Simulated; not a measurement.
The elements of this relaxed trial crystal are hidden behind letters.

```
lattice vectors (Å)
   3.7168    0.0000    0.0000
   0.0000    3.7168    0.0000
   0.0000    0.0000    3.7168
fractional positions
X 0.5000 0.5000 0.5000
Z 0.0000 0.0000 0.0000
```

Method: DFT PBE, scalar-relativistic, plane waves, PAW. Plane waves to 420 eV, a 16×16×16 mesh through Γ for the 2-atom cell and 0.10 eV Gaussian smearing; no spin polarisation.

| Property | Result |
| --- | --- |
| Space group | Pm-3m (No. 221) |
| Conventional cell | a = 3.717 Å |
| Volume per atom | 25.67 Å³ |
| Density | 4.91 g/cm³ |
| Formation energy | −0.34 eV/atom |
| Gap on the 16×16×16 mesh of the 2-atom cell | 0 eV (a metal) |

Energies are uncorrected and count from the elements' standard states at the same level.

Question: X is an s-block element of period 3 and Z is a p-block element of period 5. Which elements are they?

Answer: X = Mg, Z = Te, so the formula is MgTe, here in the caesium chloride type. Density times volume gives a mean mass of 4.91 × 25.67/1.6605 = 75.9 u per atom, and this set has 76.0 u. Among the elements that the hints allow, noble gases aside, only these give it. Mg has 8 Te at 3.22 Å and 6 Mg at 3.72 Å; Te is surrounded by 8 Mg at 3.22 Å and 6 Te at 3.72 Å.

These runs have no spin–orbit coupling, which can matter for Te. Symmetry constrained the relaxation, so the result can be a saddle point. Another cell of MgTe relaxed alike, in Cmcm, lies 0.41 eV/atom lower, so this cell isn't the stable form at this level.

Wall time of the runs, where recorded: PBE single point (2 atoms), 0.89 s; PBE cell relaxation (3 runs, 2 to 4 atoms), 3.9 s to 2.6 min each. They ran on one thread of Arm Neoverse V2. Launch command: `dft run input.yaml --threads 1 --pin off --max-ram 2560MiB --backend cpu --events-out ev --progress --plain --runs-dir out`. Each time covers all that its run computed. The hosts were shared, and the program was a development build.
